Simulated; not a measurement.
Here is an unrelaxed guess for Sc₃GaN₄.

```
Sc Ga N
1.0
     4.86362    0.00000    0.00000
     0.00000    4.86362    0.00000
     0.00000    0.00000    4.86362
Sc Ga N
3 1 4
Direct
  0.50000 0.00000 0.00000
  0.00000 0.00000 0.50000
  0.00000 0.50000 0.00000
  0.50000 0.50000 0.50000
  0.00000 0.50000 0.50000
  0.50000 0.50000 0.00000
  0.00000 0.00000 0.00000
  0.50000 0.00000 0.50000
```

Level of theory: DFT PBE, scalar-relativistic, plane waves, PAW. Plane waves to 420 eV, a k mesh through Γ of 4×4×4 on the computed 8-atom cell and Gaussian smearing (0.10 eV); no spin polarisation.

Energies over the elements count from the elements' standard structures at the same level (N₂ as a molecule), with no fitted energy shifts.

Question: What does a single point on this coarse mesh give?

Answer: The pressure is -28.3 GPa (it wants to contract), the largest force is 0.00 eV/Å (symmetry fixes the atoms), and the energy is −1.01 eV/atom against the elements. The shortest distance is 2.43 Å.

Question: Is it a good guess?

Answer: A rough one: relaxing gains about 0.36 eV/atom (the start's value is from the coarse mesh, so the gain is rough) in 9 ionic steps and ends at −1.36 eV/atom on the finer mesh. The symmetry stays Pm-3m (No. 221). The volume per atom shrinks by 22.4 %, from 14.4 to 11.2 Å³. The shortest distance goes from 2.43 Å (Ga–N and Sc–N) to 2.24 Å (Ga–N and Sc–N). Conventional cell: a = 4.470 Å. Around Sc lie 6 N at 2.24 Å, 4 Ga at 3.16 Å and 8 Sc at 3.16 Å; Ga has 6 N at 2.24 Å and 12 Sc at 3.16 Å; N on a site of symmetry 4/mmm has 2 Ga at 2.24 Å and 4 Sc at 2.24 Å; 1 more site not described.

The last run used an 8×8×8 mesh for its 8-atom cell and Gaussian smearing of 0.10 eV. The relaxation can't lower the symmetry of the start, and the grade says only how near the guess is to its own end. Symmetry constrained the relaxation, so the result can be a saddle point. Another cell of Sc3GaN4 relaxed alike, in P4/mmm, lies 16 meV/atom lower, so this cell isn't the stable form at this level.

Wall times with 8 atoms in the input, where recorded: PBE single point (3 runs), 2.1 to 6.9 s each; PBE cell relaxation (3 runs), 14 to 23 s each. They ran on one thread of Intel Xeon 6975P-C (Granite Rapids). Launch command: `dft run input.yaml --threads 1 --pin off --max-ram 2560MiB --backend cpu --events-out ev --progress --plain --runs-dir out`. This isn't a like-for-like benchmark. The hosts were shared, and the program was a development build.
